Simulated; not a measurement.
## Mo, fcc: geometry optimisation

These are results of DFT, revPBE, plane waves (420 eV) with PAW, scalar-relativistic, not measurements. The PAW files were generated under PBE, with cores re-solved for the functional.

k-point mesh 14×14×14, Fermi-Dirac smearing 0.1 eV, no spin polarisation. Cell and atoms relax.

Starting structure:

```xyz
1
Lattice="0.0000 1.9827 1.9827 1.9827 0.0000 1.9827 1.9827 1.9827 0.0000" Properties=species:S:1:pos:R:3 pbc="T T T"
Mo    0.0000    0.0000    0.0000
```

Question: What cell does the relaxation end in?

Answer: Fm-3m with a = 4.017 Å; 16.20 Å³ per atom against 15.59 at the start (3.9 %).

Question: How much energy does the relaxation gain?

Answer: 17.7 meV per atom.

Path of the relaxation (the plane waves are chosen anew near the end, which can shift the energy a little):

```csv
step,E − E(final) (meV/atom),V (Å³/atom),P (GPa),max force (eV/Å)
0,17.68,15.588,9.55,0.000
1,0.41,16.267,-0.93,0.000
2,0.19,16.205,-0.05,0.000
3,0.19,16.201,0.00,0.000
4,0.00,16.201,-0.01,0.000
```

The revPBE relaxation behind this took 2.5 s (wall time) on 2 threads (processor not recorded). The program was a development build.
